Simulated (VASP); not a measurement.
AlP in VASP 6.6.1, single-point calculation

INCAR

```
NSW = 0
ENCUT = 520
NBANDS = 11
PREC = Low
LCHARG = .FALSE.
IBRION = -1
SIGMA = 0.02
EDIFF = 0.0001
ISIF = 2
LREAL = .FALSE.
NELM = 120
LASPH = .TRUE.
GGA = PS
ISMEAR = -1
LWAVE = .FALSE.
```

KPOINTS

```
KPOINTS created by Atomic Simulation Environment
0
Gamma
6 6 6
0 0 0
```

POSCAR

```
Al P
 1.0000000000000000
    -0.0585000000000000    2.7143999999999999    2.6497999999999999
     2.7568999999999999   -0.0731000000000000    2.6644000000000001
     2.7601000000000000    2.7322000000000002   -0.0764000000000000
 Al  P
   1   1
Cartesian
  2.7402596999999997  0.0497383600000000  2.6213269400000003
  1.4618068799999999  1.3468481999999999  1.2420218800000000
```

The recommended PBE PAW datasets give the neutral cell 8 valence electrons.

Command

```
mpirun -np 1 vasp_std
```

OSZICAR

```
N       E                     dE             d eps       ncg     rms          rms(c)
DAV:   1     0.112348603503E+02    0.11235E+02   -0.30716E+03  2480   0.554E+02
DAV:   2    -0.103249576439E+02   -0.21560E+02   -0.20552E+02  3168   0.880E+01
DAV:   3    -0.112214297894E+02   -0.89647E+00   -0.89497E+00  3147   0.176E+01
DAV:   4    -0.112289413056E+02   -0.75115E-02   -0.75108E-02  2947   0.194E+00
DAV:   5    -0.112290707618E+02   -0.12946E-03   -0.12945E-03  3198   0.244E-01    0.436E+00
DAV:   6    -0.108999755141E+02    0.32910E+00   -0.62678E-01  2812   0.290E+00    0.267E+00
DAV:   7    -0.108451562181E+02    0.54819E-01   -0.21747E-01  3010   0.186E+00    0.129E+00
DAV:   8    -0.108425205316E+02    0.26357E-02   -0.15204E-02  2835   0.589E-01    0.180E-01
DAV:   9    -0.108423965755E+02    0.12396E-03   -0.98369E-04  2930   0.162E-01    0.725E-02
DAV:  10    -0.108424465095E+02   -0.49934E-04   -0.78472E-05  2263   0.475E-02
   1 F= -.10842447E+02 E0= -.10842447E+02  d E =-.326900E-10
```

From OUTCAR

```
k-points           NKPTS =    112   k-points in BZ     NKDIM =    112   number of bands    NBANDS=     11

   NELECT =       8.0000    total number of electrons

   dimension x,y,z NGX =    24 NGY =   24 NGZ =   24
   dimension x,y,z NGXF=    24 NGYF=   24 NGZF=   24

  energy-cutoff  :      520.00
  volume of cell :       41.45
      direct lattice vectors                 reciprocal lattice vectors
    -0.058500000  2.714400000  2.649800000    -0.175478075  0.182487192  0.186576835
     2.756900000 -0.073100000  2.664400000     0.179653285 -0.176326139  0.184591059
     2.760100000  2.732200000 -0.076400000     0.179141477  0.179989505 -0.180422574

 k-points in reciprocal lattice and weights: KPOINTS created by Atomic Simulation Env
   0.00000000  0.00000000  0.00000000       0.005
   0.16666667 -0.00000000 -0.00000000       0.009
   0.33333333 -0.00000000  0.00000000       0.009
   0.50000000  0.00000000  0.00000000       0.005
  -0.00000000  0.16666667 -0.00000000       0.009
   0.16666667  0.16666667 -0.00000000       0.009
   0.33333333  0.16666667  0.00000000       0.009
   0.50000000  0.16666667  0.00000000       0.009
   ...

 E-fermi :   5.2175

 k-point     1 :       0.0000    0.0000    0.0000
  band No.  band energies     occupation
      1      -7.0670      2.00000
      2       3.9339      2.00000
      3       4.2892      2.00000
      4       4.8469      2.00000
      5       7.3005      0.00000
      6       8.6389      0.00000
      7       8.7800      0.00000
      8       9.3184      0.00000
      9      12.9466      0.00000
     10      13.4389      0.00000
     11      14.2509      0.00000

 k-point     2 :       0.1667   -0.0000   -0.0000
  band No.  band energies     occupation
      1      -6.7817      2.00000
      2       2.7786      2.00000
      3       3.8241      2.00000
      4       4.0702      2.00000
      5       7.6995      0.00000
      6       9.0044      0.00000
      7       9.3669      0.00000
      8      10.0492      0.00000
      9      12.6661      0.00000
     10      12.7881      0.00000
     11      14.8879      0.00000

 k-point     3 :       0.3333   -0.0000    0.0000
  band No.  band energies     occupation
      1      -6.0533      2.00000
      2       0.3539      2.00000
      3       3.5384      2.00000
      4       3.7145      2.00000
      5       7.1923      0.00000
      6       8.9106      0.00000
      7       9.4125      0.00000
      8      12.0315      0.00000
      9      13.3964      0.00000
     10      13.8842      0.00000
     11      14.6485      0.00000

 k-point     4 :       0.5000    0.0000    0.0000
  band No.  band energies     occupation
      1      -5.5359      2.00000
      2      -0.7725      2.00000
      3       3.4205      2.00000
      4       3.5749      2.00000
      5       6.9640      0.00000
      6       8.6846      0.00000
      7       9.2295      0.00000
      8      12.2947      0.00000
      9      15.6183      0.00000
     10      15.8135      0.00000
     11      16.3309      0.00000

 k-point     5 :      -0.0000    0.1667   -0.0000
  band No.  band energies     occupation
      1      -6.7684      2.00000
      2       2.1445      2.00000
      3       4.0146      2.00000
      4       4.6169      2.00000
      5       7.9176      0.00000
      6       9.1115      0.00000
      7       9.5088      0.00000
      8       9.8898      0.00000
      9      12.1792      0.00000
     10      12.6110      0.00000
     11      14.9946      0.00000

 ...

  Total       -0.2700394     -0.1608520      0.3299691      0.4168061     -0.0142572      1.3435711
  in kB      -10.4371508     -6.2170080     12.7534638     16.1097538     -0.5510463     51.9296610
  external PRESSURE =      -1.3002316 kB  Pullay stress =       0.0000000 kB

 POSITION                                       TOTAL-FORCE (eV/Angst)
 -----------------------------------------------------------------------------------
      2.74026      0.04974      2.62133         0.668678     -1.233436     -0.084212
      1.46181      1.34685      1.24202        -0.668678      1.233436      0.084212
 -----------------------------------------------------------------------------------
    total drift:                                0.000250     -0.000331     -0.000192

  FREE ENERGIE OF THE ION-ELECTRON SYSTEM (eV)
  ---------------------------------------------------
  free  energy   TOTEN  =       -10.8424465095 eV

  energy  without entropy=      -10.8424465094  energy(sigma->0) =      -10.84244651
```

It converged. Results: gap between bands v and c on the k mesh 0.85 eV; least direct gap on the k mesh 2.45 eV; pressure -0.1 GPa; largest force 1.41 eV/Å. Band v is the last that the valence electrons fill when counted band by band, and c is the next.

On sound settings PBEsol gives a gap of 0.85 eV on its mesh and a pressure of -0.1 GPa for the intended cell.

The run took about 11 s on one core of a shared host (Intel Xeon Platinum 8488C) and held 0.15 GiB at most.
